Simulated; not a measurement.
# (110) slab of zincblende BP, 14.4 Å thick as cut, bare faces, part 2 of 2

unnamed code, PAW.

### 3 Single point with HSE06

Contents of in.yaml:

```yaml
crystal:
  lattice:
    - [2.260095, -2.260095, 0.000000]
    - [0.000000, 0.000000, 4.520189]
    - [-19.362814, -19.362814, 0.000000]
  atoms:
    - { symbol: B, position: [0.000429, 0.004273, 0.704936] }
    - { symbol: B, position: [0.000640, 0.005565, 0.471220] }
    - { symbol: B, position: [0.000469, 0.947425, 0.250518] }
    - { symbol: B, position: [0.000558, 0.005812, 0.587950] }
    - { symbol: B, position: [0.000565, 0.003630, 0.354811] }
    - { symbol: B, position: [0.500499, 0.503676, 0.645950] }
    - { symbol: B, position: [0.500596, 0.505687, 0.412820] }
    - { symbol: B, position: [0.500365, 0.447422, 0.750256] }
    - { symbol: B, position: [0.500607, 0.505586, 0.529553] }
    - { symbol: B, position: [0.500424, 0.504256, 0.295840] }
    - { symbol: P, position: [0.000498, 0.254706, 0.646586] }
    - { symbol: P, position: [0.000574, 0.256005, 0.412881] }
    - { symbol: P, position: [0.000357, 0.239670, 0.767852] }
    - { symbol: P, position: [0.000603, 0.255763, 0.529573] }
    - { symbol: P, position: [0.000459, 0.260860, 0.296038] }
    - { symbol: P, position: [0.500548, 0.756105, 0.587892] }
    - { symbol: P, position: [0.500556, 0.754661, 0.354194] }
    - { symbol: P, position: [0.500450, 0.760876, 0.704733] }
    - { symbol: P, position: [0.500632, 0.755770, 0.471190] }
    - { symbol: P, position: [0.500439, 0.739671, 0.232924] }
kpoints:
  mp_grid: { grid: [4, 3, 1] }
hamiltonian:
  xc: hse06
scf:
  occupations: { method: fermi_dirac, width: 0.01 }
output:
  forces: true
  eigenvalues: true
  populations: true
  eigenstates: { kpoints: [[0, 0, 0]], e_range: [-4.0, 4.0], localisation: true }
```

Launch:

```sh
$ dft run in.yaml --threads 8 --pin off --max-ram 17100MiB --runs-dir r --events-out ev --progress --plain
```

Output:

```text
Pseudopotentials: kind: paw
Functional definition: HSE06
  parameter a = 0.25
  parameter omega = 0.11/bohr
  exchange = pbe_x - a*pbe_x_sr(omega) + a*exact_x_sr(omega)
  correlation = pbe_c
Crystal: 20 atoms, lattice volume = 395.623 Å³
Basis set: ecut = 420 eV, 7731 PW (Γ), exchange–correlation on 48×64×384 points (8 copies of the dense FFT grid, shifted against one another)
Bands: 60, of which v1, the nominal top of the filled ones, is band 40 counted from 1 (39 counted from 0)
Symmetry: 1 space group operations
Space group: P1 (ITA 1), of the structure as read, at distance tolerance 7.3e-5 Å
k-points: 7 of 12 (time reversal used)
Non-local potential: B, projectors of the file, l = 0: 2, l = 1: 2, l = 2: 1
Non-local potential: P, projectors of the file, l = 0: 2, l = 1: 2, l = 2: 2
PAW form: soft (Blöchl's): semilocal exchange-correlation on the pseudo side does not see the compensation charge
PAW frozen core: B, regenerated for the run's functional, and the local potential with it (the file was generated under x = pbe(κ = 0.804, μ = 0.2195149727645171), c = pbe(β = 0.06672455060314922))
PAW frozen core: P, regenerated for the run's functional, and the local potential with it (the file was generated under x = pbe(κ = 0.804, μ = 0.2195149727645171), c = pbe(β = 0.06672455060314922))
PAW one-centre angular grid: B, 110 points (default); XC on 64 Gauss nodes
PAW one-centre angular grid: P, 110 points (default); XC on 64 Gauss nodes
Initial density: superposition of atomic densities (neutral atoms: chi_scale 0, normalization atom), corrected by the library's trained network
Initial wavefunctions: pseudopotential atomic-orbital guess
Functional: x = pbe(κ = 0.804, μ = 0.2195149727645171), c = pbe(β = 0.06672455060314922), warm-up for x = pbe(κ = 0.804, μ = 0.2195149727645171) + 0.25 (exact − pbe) at short range (hse, ω = 0.20786987370883472 Å⁻¹), c = pbe(β = 0.06672455060314922); HSE06 as pw.x's `hse` composes it (authors' and Libxc's form: `xc: wpbeh`)
SCF iter   1: F=—  HF=-9120.565814 eV  |F-HF|=—  |Δ(HF+E_count)|=         —  Δρ=4.82e-3  dr2=5.80e-1  ethr=1.77e-3  ⟨swp⟩=12.6  Hψ=2393  notcnv=0
preconditioner: auto → none  [insulator: Δε(μ)=0.590 eV  Ē_g=10.391 eV  σ=0.010 eV  W_gap=1.00  n_scr=58 (ndim 8)  ℏωp=16.7 eV  f_vac=0.353  D(μ)=0.00/eV (n_scr^D=0)]
SCF iter   2: F=—  HF=-9121.412102 eV  |F-HF|=—  |Δ(HF+E_count)|=   8.46e-1  Δρ=1.06e-2  dr2=1.19e1  ethr=7.25e-4  ⟨swp⟩=8.3  Hψ=1565  notcnv=0  recentre
SCF iter   3: F=—  HF=-9120.524852 eV  |F-HF|=—  |Δ(HF+E_count)|=   8.87e-1  Δρ=3.42e-3  dr2=2.54e-1  ethr=7.25e-4  ⟨swp⟩=8.4  Hψ=1466  notcnv=0  defer=2
iter 4 solved again at ethr=2.91e-5 eV; its pass at ethr=3.17e-4 eV (dr2=2.33e-2 eV) is discarded
SCF iter   4: F=—  HF=-9120.498523 eV  |F-HF|=—  |Δ(HF+E_count)|=   2.63e-2  Δρ=1.96e-3  dr2=2.32e-2  ethr=2.91e-5  ⟨swp⟩=4.7  Hψ=1963  notcnv=0  defer=6
SCF iter   5: F=—  HF=-9120.499182 eV  |F-HF|=—  |Δ(HF+E_count)|=   6.59e-4  Δρ=7.34e-4  dr2=1.25e-2  ethr=2.90e-5  ⟨swp⟩=7.9  Hψ=1306  notcnv=0  defer=7
SCF iter   6: F=—  HF=-9120.497949 eV  |F-HF|=—  |Δ(HF+E_count)|=   1.23e-3  Δρ=2.96e-4  dr2=1.68e-3  ethr=1.57e-5  ⟨swp⟩=5.9  Hψ=1015  notcnv=0  defer=7
SCF iter   7: F=—  HF=-9120.497782 eV  |F-HF|=—  |Δ(HF+E_count)|=   1.67e-4  Δρ=7.85e-5  dr2=2.93e-5  ethr=2.10e-6  ⟨swp⟩=6.0  Hψ=974  notcnv=0  defer=7
SCF iter   8: F=—  HF=-9120.497790 eV  |F-HF|=—  |Δ(HF+E_count)|=   7.60e-6  Δρ=3.11e-5  dr2=1.57e-5  ethr=3.67e-8  ⟨swp⟩=4.3  Hψ=892  notcnv=0  defer=6
SCF iter   9: F=—  HF=-9120.497790 eV  |F-HF|=—  |Δ(HF+E_count)|=   4.70e-7  Δρ=1.92e-5  dr2=1.45e-5  ethr=1.96e-8  ⟨swp⟩=3.7  Hψ=778  notcnv=0  defer=6
SCF iter  10: F=-9120.497788 eV  HF=-9120.497788 eV  |F-HF|=2.94e-8  |Δ(HF+E_count)|=   1.90e-6  Δρ=7.50e-6  dr2=1.90e-7  ethr=1.81e-8  ⟨swp⟩=2.7  Hψ=716  notcnv=0  defer=1
SCF 1 stopped early in 10 iterations: F = -9120.497788 eV  dr2 = 1.90e-7
Initial density: handed on by an earlier stage of this run
Initial wavefunctions: those handed on with the density
Functional: x = pbe(κ = 0.804, μ = 0.2195149727645171) + 0.25 (exact − pbe) at short range (hse, ω = 0.20786987370883472 Å⁻¹), c = pbe(β = 0.06672455060314922); HSE06 as pw.x's `hse` composes it (authors' and Libxc's form: `xc: wpbeh`)
Exchange kernel: α = 0.2500, screened, ω = 0.2079 Å⁻¹, Wigner–Seitz truncation, v(0) = 1017.9398 eV·Å³, q-mesh 4×3×1, nearest image of the exchange supercell L = 12.79 Å, pair-density grid 15×20×120, without the augmentation charges, whose exchange is taken in its separable form by FFT convolution over the k-point mesh (sized by the pseudopotential files, 24×30×192 at the most), smooth part of the [...]
Frozen-core exchange: fock
SCF iter   1: F=—  HF=-9127.111074 eV  |F-HF|=—  |Δ(HF+E_count)|=         —  Δρ=3.59e-3  dr2=4.30e-2  ethr=2.37e-9  ⟨swp⟩=18.0  Hψ=3826  notcnv=2
preconditioner: auto → none  [insulator: Δε(μ)=1.111 eV  Ē_g=11.946 eV  σ=0.010 eV  W_gap=1.00  n_scr=58 (ndim 8)  ℏωp=16.7 eV  f_vac=0.354  D(μ)=0.00/eV (n_scr^D=0)]
SCF iter   2: F=—  HF=-9127.102411 eV  |F-HF|=—  |Δ(HF+E_count)|=   8.66e-3  Δρ=1.70e-3  dr2=5.18e-2  ethr=2.37e-9  ⟨swp⟩=8.1  Hψ=2308  notcnv=0  defer=9
SCF iter   3: F=—  HF=-9127.095598 eV  |F-HF|=—  |Δ(HF+E_count)|=   6.81e-3  Δρ=1.00e-3  dr2=9.81e-3  ethr=2.37e-9  ⟨swp⟩=7.9  Hψ=2173  notcnv=0  defer=7
SCF iter   4: F=—  HF=-9127.122826 eV  |F-HF|=—  |Δ(HF+E_count)|=   2.72e-2  Δρ=7.24e-4  dr2=2.68e-3  ethr=2.37e-9  ⟨swp⟩=7.7  Hψ=2210  notcnv=0  defer=6
SCF iter   5: F=—  HF=-9127.122289 eV  |F-HF|=—  |Δ(HF+E_count)|=   5.37e-4  Δρ=2.50e-4  dr2=4.61e-4  ethr=2.37e-9  ⟨swp⟩=5.1  Hψ=1720  notcnv=0
SCF iter   6: F=—  HF=-9127.122251 eV  |F-HF|=—  |Δ(HF+E_count)|=   3.81e-5  Δρ=9.82e-5  dr2=3.98e-4  ethr=2.37e-9  ⟨swp⟩=5.0  Hψ=1539  notcnv=0
SCF iter   7: F=—  HF=-9127.122209 eV  |F-HF|=—  |Δ(HF+E_count)|=   4.23e-5  Δρ=3.79e-5  dr2=1.21e-4  ethr=2.37e-9  ⟨swp⟩=4.9  Hψ=1332  notcnv=0
SCF iter   8: F=—  HF=-9127.122947 eV  |F-HF|=—  |Δ(HF+E_count)|=   7.38e-4  Δρ=1.06e-4  dr2=1.32e-4  ethr=2.37e-9  ⟨swp⟩=6.1  Hψ=1670  notcnv=0  defer=5
SCF iter   9: F=-9127.122918 eV  HF=-9127.122922 eV  |F-HF|=4.21e-6  |Δ(HF+E_count)|=   2.46e-5  Δρ=2.10e-5  dr2=7.84e-6  ethr=2.37e-9  ⟨swp⟩=4.9  Hψ=1125  notcnv=0  defer=6
SCF 2 stopped early in 9 iterations: F = -9127.122918 eV  dr2 = 7.84e-6
  Residual-converged pass: ⟨swp⟩=4.0  Hψ=1004  notcnv=0  max |occ|·‖R‖ = 6.4e-6 eV (tolerance 6.7e-6 eV)  dr2=7.82e-6  dr2_onsite=4.68e-8  max |Δocc| = 0.0e0
hybrid outer 1: dexx = +3.251e-2 eV, tail = 3.10e-5 eV
SCF iter   1: F=—  HF=-9127.122809 eV  |F-HF|=—  |Δ(HF+E_count)|=         —  Δρ=1.69e-5  dr2=1.96e-6  ethr=1.94e-7  ⟨swp⟩=9.4  Hψ=1164  notcnv=0
preconditioner: auto → none  [insulator: Δε(μ)=1.129 eV  Ē_g=11.965 eV  σ=0.010 eV  W_gap=1.00  n_scr=58 (ndim 8)  ℏωp=16.7 eV  f_vac=0.355  D(μ)=0.00/eV (n_scr^D=0)]
SCF iter   2: F=—  HF=-9127.122809 eV  |F-HF|=—  |Δ(HF+E_count)|=   5.51e-8  Δρ=5.69e-6  dr2=1.70e-7  ethr=1.95e-9  ⟨swp⟩=3.1  Hψ=945  notcnv=0
SCF iter   3: F=—  HF=-9127.122810 eV  |F-HF|=—  |Δ(HF+E_count)|=   5.45e-7  Δρ=3.22e-6  dr2=6.53e-8  ethr=1.14e-10  ⟨swp⟩=5.6  Hψ=1194  notcnv=0  defer=14
SCF iter   4: F=—  HF=-9127.122810 eV  |F-HF|=—  |Δ(HF+E_count)|=   1.17e-8  Δρ=8.33e-7  dr2=1.81e-8  ethr=7.61e-11  ⟨swp⟩=3.9  Hψ=821  notcnv=0  defer=5
SCF iter   5: F=—  HF=-9127.122810 eV  |F-HF|=—  |Δ(HF+E_count)|=   2.44e-9  Δρ=4.54e-7  dr2=4.94e-9  ethr=1.71e-11  ⟨swp⟩=3.4  Hψ=891  notcnv=0  defer=5
SCF iter   6: F=-9127.122810 eV  HF=-9127.122810 eV  |F-HF|=9.82e-11  |Δ(HF+E_count)|=  4.49e-10  Δρ=2.13e-7  dr2=2.34e-9  ethr=3.45e-12  ⟨swp⟩=3.1  Hψ=725  notcnv=0  defer=5
SCF 3 converged in 6 iterations: F = -9127.122810 eV  dr2 = 2.34e-9
  Residual-converged pass: ⟨swp⟩=3.0  Hψ=734  notcnv=0  max |occ|·‖R‖ = 1.3e-6 eV (tolerance 1.4e-6 eV)  dr2=2.34e-9  dr2_onsite=4.28e-12  max |Δocc| = 0.0e0
[... from here the SCF cycle lines were not kept, up to the last twenty ...]
hybrid outer 2: dexx = +7.263e-7 eV, tail = 7.63e-9 eV, Δε = 2.17e-3 eV (about 3.79e-5 eV left of the loop's levels), ΔF = 2.00e-3 eV/Å (tail 2.27e-4)
NSCF: frozen V_eff on 1 k-points
hybrid SCF converged: 2 outer / 15 inner (+10 warm-up), last move |dexx| = 7.26e-7 eV, tail = 7.63e-9 eV
Stability not checked: this state was not tested for a lower state beside it, because the functional holds exact exchange (a hybrid, or Hartree-Fock), whose exchange loop this test does not read (fock_operator; see scf.lower_state_search)
Free energy (F): -9127.122810 eV
Harris-Foulkes:  -9127.122810 eV  (|F-HF|=9.82e-11)
Internal energy: -9127.122810 eV  (E = F + TS)
E sigma→0 (E₀):  -9127.122810 eV
Fermi energy:    3.278203 eV
--- Per-component energies (eV) ---
  E_band       = -336.656048
  E_kinetic    = 1208.121854
  E_local      = -32628.426444  (includes V_loc(G=0)·N_el)
  E_nonlocal   = 447.607446
  E_hartree    = 15911.883495
  E_xc         = -771.571326
  E_vxc        = -811.635391  (∫ρ·V_xc dr)
  E_exx        = -136.508856  (= α·E_x^exact, valence–valence)
  E_paw        = -6522.310950  (= ΣΔE_a)
  E_vpaw       = -103.073512  (= ΣTr[D̂ρ^β])
  E_aug_tail   = 0.000007  (compensation charges beyond the density's cutoff)
  E_ewald      = 13364.964048
  E_core_change = -0.882086  (= ΣΔE_core)
  E_smearing   = -0.000000  (= −TS)
  E_closure    = 0.000000  (closes the sum)
  Σ components = -9127.122810   (vs F -9127.122810, Δ=3.64e-12)
--- Forces (eV/Å), atoms counted from 1 ---
  atom   1  B     -0.03303838    -0.03539701    -0.05318359
  atom   2  B      0.00070895     0.00245283    -0.02641700
  atom   3  B      0.03570400     0.03762197    -0.00673096
  atom   4  B     -0.00844683    -0.00753493    -0.02648334
  atom   5  B      0.01273471     0.01408100     0.00059516
  atom   6  B     -0.01780901    -0.01778364     0.00128302
  atom   7  B      0.00567745     0.00756414    -0.02088505
  atom   8  B     -0.03605794    -0.03602127    -0.00528807
  atom   9  B     -0.00005795     0.00081609    -0.02479196
  atom  10  B      0.03641502     0.03244259    -0.05318655
  atom  11  P      0.03301727     0.03318516     0.01218280
  atom  12  P     -0.00101181    -0.00289905     0.01077530
  atom  13  P     -0.02876149    -0.03058529     0.02145465
  atom  14  P      0.00176447     0.00185370     0.02754153
  atom  15  P     -0.07106058    -0.06957911     0.04188564
  atom  16  P      0.00480395     0.00408023     0.00776631
  atom  17  P     -0.02949857    -0.02906803     0.01074310
  atom  18  P      0.06916056     0.07114729     0.04031089
  atom  19  P     -0.00504190    -0.00459807     0.02150250
  atom  20  P      0.03084419     0.02826058     0.02095249
  max |Σ_I F_I| component: 4.61e-5 eV/Å
--- Band table (eV; the first three rows and the last of 7) ---
  k-point 0: bands = ["-14.3200", "-13.9523", "-13.3490", "-12.5122", "-11.4966", "-10.4367", "-9.5239", "-8.9806", "-8.9115", "-8.8397", "-6.8011", "-6.5515", "-6.1221", "-5.4630", "-4.6107", "-3.9057", "-3.8295", "-3.5090", "-2.9793", "-2.6590", "-2.0218", "-1.9195", "-1.7627", "-1.5152", "-1.2006", "-1.0777", "-0.9927", "-0.4607", "0.1075", "0.2013", "0.2740", "1.0208", "1.4240", "1.6568", "1.6802", "2.1164", "2.4348", "2.5006", "2.6489", "2.7173", "5.0521", "5.3133", "5.3820", "5.7417", "5.9059", "6.3965", "6.6179", "7.1168", "7.2714", "7.2969", "7.5388", "7.6941", "7.9153", "8.1053", "8.1401", "8.1866", "8.3359", "8.4202", "8.4709", "8.8978"]
  k-point 1: bands = ["-13.5862", "-13.2299", "-12.6534", "-11.8803", "-11.4561", "-11.1647", "-11.0202", "-10.7459", "-10.2855", "-10.2527", "-6.6666", "-6.6365", "-5.5533", "-5.5462", "-4.3275", "-4.1375", "-3.5147", "-2.6251", "-1.6518", "-1.5136", "-1.2835", "-1.0674", "-0.9437", "-0.8518", "-0.4760", "-0.3366", "-0.2268", "0.0246", "0.4799", "0.5464", "0.6675", "0.8656", "0.9442", "0.9447", "1.0618", "1.1055", "1.1363", "1.3574", "2.0257", "2.0379", "4.8725", "4.9764", "5.6275", "6.1328", "6.7015", "6.8074", "7.1657", "7.3082", "7.7001", "7.7482", "7.8120", "8.0188", "8.1274", "8.3826", "8.6521", "8.6795", "8.7689", "8.7874", "9.0979", "9.1205"]
  k-point 2: bands = ["-13.4954", "-13.1311", "-12.5345", "-11.7082", "-10.7084", "-9.6834", "-8.9026", "-8.8940", "-8.6485", "-8.5396", "-6.3752", "-6.2794", "-6.1195", "-5.7001", "-4.8702", "-4.0449", "-3.7975", "-3.7297", "-3.4589", "-3.1927", "-3.1128", "-2.7388", "-2.4679", "-2.2431", "-2.2014", "-1.9142", "-1.4379", "-1.3216", "-1.0722", "-1.0704", "-0.7692", "-0.6361", "-0.5310", "-0.4829", "-0.0296", "0.1274", "0.3632", "1.0610", "1.4568", "1.8296", "5.2023", "5.2457", "5.6159", "5.7708", "6.4259", "6.4702", "6.9640", "7.4852", "7.8336", "7.8450", "7.9291", "8.2511", "8.4420", "8.8035", "8.9772", "8.9881", "9.1781", "9.3429", "9.7463", "9.7506"]
  k-point 6: bands = ["-10.7917", "-10.7911", "-10.4480", "-10.4478", "-9.9071", "-9.9065", "-9.2330", "-9.2326", "-8.4070", "-8.4068", "-6.7721", "-6.7719", "-6.5322", "-6.5318", "-6.2513", "-6.2508", "-6.0589", "-6.0589", "-5.8171", "-5.8169", "-3.2284", "-3.2283", "-3.0525", "-3.0523", "-2.3566", "-2.3564", "-1.9729", "-1.9727", "-1.2825", "-1.2818", "-0.8846", "-0.8845", "-0.2175", "-0.2175", "-0.0601", "-0.0594", "0.4587", "0.4592", "1.8259", "1.8263", "4.6840", "4.6842", "6.6885", "6.6890", "6.8370", "6.8378", "7.3289", "7.3298", "7.6581", "7.6585", "8.2204", "8.2205", "8.6772", "8.6780", "9.0924", "9.0929", "9.4968", "9.4972", "9.9694", "9.9696"]
--- Löwdin populations: 20 sites ---
  site symbol       q [e]
     0      B      3.6358
     1      B      3.6946
     2      B      3.3104
     3      B      3.6942
     4      B      3.6772
     5      B      3.6772
     6      B      3.6942
     7      B      3.3104
     8      B      3.6945
     9      B      3.6358
    10      P      4.2499
    11      P      4.2375
    12      P      4.6704
    13      P      4.2397
    14      P      4.2272
    15      P      4.2375
    16      P      4.2499
    17      P      4.2273
    18      P      4.2398
    19      P      4.6704
  spilling = 0.009076 (of n_electrons = 80.000000)
```

It took 64 s on 8 threads of Arm Neoverse-V2, shared host; peak memory 5.3 GiB.

Spacing of the frontier levels at a 4×3×1 mesh: 1.13 eV (2.717 to 3.846 eV).

On these atoms HSE06 leaves forces up to 0.11 eV/Å (on P15), as they were relaxed at another level of theory (and may have been on other k points).

Planar mean of the electrostatic potential energy along c, from the vacuum level:

(z (Å), v (eV)): (0.00, 0.00), (0.43, 0.00), (0.86, 0.00), (1.43, 0.00), (1.85, 0.00), (2.28, 0.00), (2.71, 0.00), (3.28, 0.00), (3.71, -0.01), (4.14, -0.05), (4.56, -0.18), (5.13, -0.94), (5.56, -3.16), (5.99, -9.06), (6.42, -14.18), (6.99, -12.22), (7.42, -9.65), (7.84, -15.67), (8.27, -16.64), (8.84, -8.48), (9.27, -12.55), (9.70, -17.47), (10.13, -12.83), (10.55, -8.37), (11.12, -16.51), (11.55, -15.71), (11.98, -8.92), (12.41, -11.48), (12.98, -17.32), (13.41, -11.33), (13.83, -8.99), (14.26, -15.82), (14.83, -14.42), (15.26, -8.39), (15.69, -13.01), (16.12, -17.47), (16.69, -9.94), (17.11, -9.99), (17.54, -16.76), (17.97, -15.34), (18.40, -8.73), (18.97, -14.40), (19.40, -17.25), (19.82, -11.39), (20.25, -10.42), (20.82, -15.01), (21.25, -11.33), (21.68, -5.05), (22.11, -1.50), (22.68, -0.29), (23.10, -0.08), (23.53, -0.02), (23.96, -0.01), (24.53, 0.00), (24.96, 0.00), (25.39, 0.00), (25.81, 0.00), (26.38, 0.00), (26.81, 0.00), (27.24, 0.00)

The top filled level lies 5.99 eV and the lowest empty level 4.86 eV below the vacuum level.

### 4 Summary of results

This closing draws on all 2 parts.

```
             level                  time  k points  top filled to lowest empty (eV)  top filled below vacuum (eV)
PBEsol, relaxation  24 s (8 CPU threads)     6×4×1                             0.27                          5.48
             HSE06  64 s (8 CPU threads)     4×3×1                             1.13                          5.99
```

| quantity | value |
| --- | --- |
| relaxation | 5 recorded steps, 1.98 eV gained |
| largest shift | 0.49 Å (B3) |
| mean bonds | B–P 1.952 Å |

**Reading.** Relaxation gains 1.98 eV, with shifts up to 0.49 Å (B3). Rows on different k points differ by sampling as well as by level.
